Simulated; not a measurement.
# EuZn (CsCl type): zero-pressure volume and bulk modulus with PBE + D4

An exercise on one series of results from a longer session: the logs are not shown, and one member is left open.

Method: DFT PBE + D4 with U = 6 eV on Eu 4f, scalar-relativistic, plane waves, PAW.

1 further run of the same task is left out (set aside as unsound or not needed).

### The starting structure

It takes space group Pm-3m (No. 221, cubic). Conventional cell: a = 3.808 Å, b = 3.808 Å, c = 3.808 Å, α = 90.00°, β = 90.00°, γ = 90.00°. Eu (site symmetry m-3m) has 8 Zn at 3.30 Å as nearest neighbours. Zn (site symmetry m-3m) has 8 Eu at 3.30 Å as nearest neighbours.

Structure file:

```
CELL_PARAMETERS angstrom
3.80800 0.00000 0.00000
0.00000 3.80800 0.00000
0.00000 0.00000 3.80800
ATOMIC_POSITIONS crystal
Eu 0.00000 0.00000 0.00000
Zn 0.50000 0.50000 0.50000
```

An earlier run at PBE+U (U_eff = 6 eV on Eu 4f) left this cell at 27.610 Å³/atom and 0.10 GPa (8×8×8 mesh), no gap, moments in the atoms' spheres Eu 6.96 μB.

The first run:

The input, input.yaml:

```yaml
crystal:
  lattice:
    - [3.8079979286, 0.0, 0.0]
    - [0.0, 3.8079979286, 0.0]
    - [0.0, 0.0, 3.8079979286]
  atoms:
    - { symbol: Eu, position: [0.0, 0.0, 0.0], spin: 7.65 }
    - { symbol: Zn, position: [0.5, 0.5, 0.5] }
basis:
  ecutwfc: 420
  ecutrho_ratio: 4
kpoints:
  mp_grid: { grid: [8, 8, 8] }
hamiltonian:
  xc: pbe
  dispersion: d4
  hubbard: { sites: [{ species: Eu, l: f, u_eff: 6.0 }] }
scf:
  occupations: { method: gaussian, width: 0.05 }
  lower_state_search: "off"
output:
  forces: true
  stress: true
  eigenvalues: true
  populations: true
  hubbard: { sites: [{ species: Eu, l: f }] }
magnetization:
  spin_polarized: true
checkpoint:
  read: start.run
  write: ck
  compress: false
  write_wavefunctions: false
  write_every: 100000
```

start.run holds the state of a PBE+U run on this cell.

Command:

```
dft run input.yaml --threads 4 --pin off --max-ram 6144MiB --backend cpu --events-out ev --progress --plain --runs-dir out
```

Among the steps run: At the given cell; Stepping to 27.398 Å³/atom; Stepping to 26.564 Å³/atom; Volume × 0.98 of the new zero; Volume × 1.02 of the new zero; Volume × 0.96 of the new zero; Volume × 1.04 of the new zero.

One table of the session follows, with a row left open; its other results are not shown here.

| volume (Å³/atom) | energy (meV/atom) | pressure (GPa) |
| --- | --- | --- |
| 25.501 | 4.78 | 1.48 |
| 26.033 | ? | ? |
| 26.564 | 0.00 | 0.01 |
| 27.095 | 1.03 | -0.61 |
| 27.626 | 4.04 | -1.17 |

**Question.** Estimate the row for volume (Å³/atom) = 26.033.

Worked estimate for «energy (meV/atom)». A straight line through the neighbours (25.501, 4.78) and (26.564, 0.00) gives 4.78 + (0.00 − 4.78) × (26.033 − 25.501) / (26.564 − 25.501) = 2.39; a parabola fitted to 3 rows on both sides gives 1.25.

**Answer.** energy (meV/atom): 1.15; pressure (GPa): 0.70. In «energy (meV/atom)» the line misses by +1.24 and the parabola by +0.10.

volume (Å³/atom), energy (meV/atom) and a bar:
```
    25.50        4.8 ##############################
    26.03        1.1 #######
    26.56        0.0 
    27.10        1.0 ######
    27.63        4.0 #########################
```

Caveats from the session: Warnings in the runs' records: filled band counts differ across k points, stability check not made.

Timing: 8 of the runs behind this (inputs of 2 atoms) took 1.5 to 3 s of wall time each (median 2.9 s), on 4 threads of Arm Neoverse V2. Of these: PBE+U single point, 2.4 s. The hosts were shared with other jobs. The program was a development build.
